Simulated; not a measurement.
Relaxing Na3Cl

Level of theory: DFT PBE, scalar-relativistic, plane waves, PAW. Cutoff 420 eV, Γ-centred k mesh, Gaussian smearing, no spin polarisation in the final step.

Na3Cl was placed on the A15 structure type (Pm-3n, No. 223), with Cl in place of Si, Na in place of Cr, at a guessed volume.

```
CELL_PARAMETERS angstrom
6.17122 0.00000 0.00000
0.00000 6.17122 0.00000
0.00000 0.00000 6.17122
ATOMIC_POSITIONS crystal
Na 0.00000 0.50000 0.25000
Na 0.00000 0.50000 0.75000
Na 0.25000 0.00000 0.50000
Na 0.75000 0.00000 0.50000
Na 0.50000 0.75000 0.00000
Na 0.50000 0.25000 0.00000
Cl 0.00000 0.00000 0.00000
Cl 0.50000 0.50000 0.50000
```

Cell and atoms relax at zero pressure; the relaxation can't lower the symmetry of the start.

Energies over the elements count from the elements' standard structures at the same level (Cl₂ as a molecule), with no empirical corrections.

Q: What does it relax into?

A: It keeps Pm-3n (No. 223). The result has the A15 structure. Conventional cell: a = 6.313 Å. Na is coordinated by 2 Na at 3.16 Å, 4 Cl at 3.53 Å and 8 Na at 3.87 Å; around Cl lie 12 Na at 3.53 Å.

Space group Pm-3n (No. 223). a = 6.313 Å, b = 6.313 Å, c = 6.313 Å, α = 90.00°, β = 90.00°, γ = 90.00°
```tsv
atom	site	symmetry	x	y	z
Na	6c	-4m.2	0.0000	0.5000	0.2500
Cl	2a	m-3.	0.0000	0.0000	0.0000
```

Q: What are its volume, energy, density and gap?

A: The volume per atom is 31.44 Å³ and the density is 1.38 g/cm³. The energy over the elements is -0.51 eV/atom. The gap on the 6×6×6 mesh is 0 eV (a metal).

The final run used a 6×6×6 mesh on its 8-atom cell and 0.10 eV smearing. The k mesh leaves about 4 meV/atom of noise in metals. A structure relaxed within its symmetry needn't be a true minimum. The steps took of the order of 70 core-seconds in all.

Cost: 3 runs of about 1.1 core-minutes in all, on Intel Xeon Platinum 8488C (Sapphire Rapids) (shared hosts).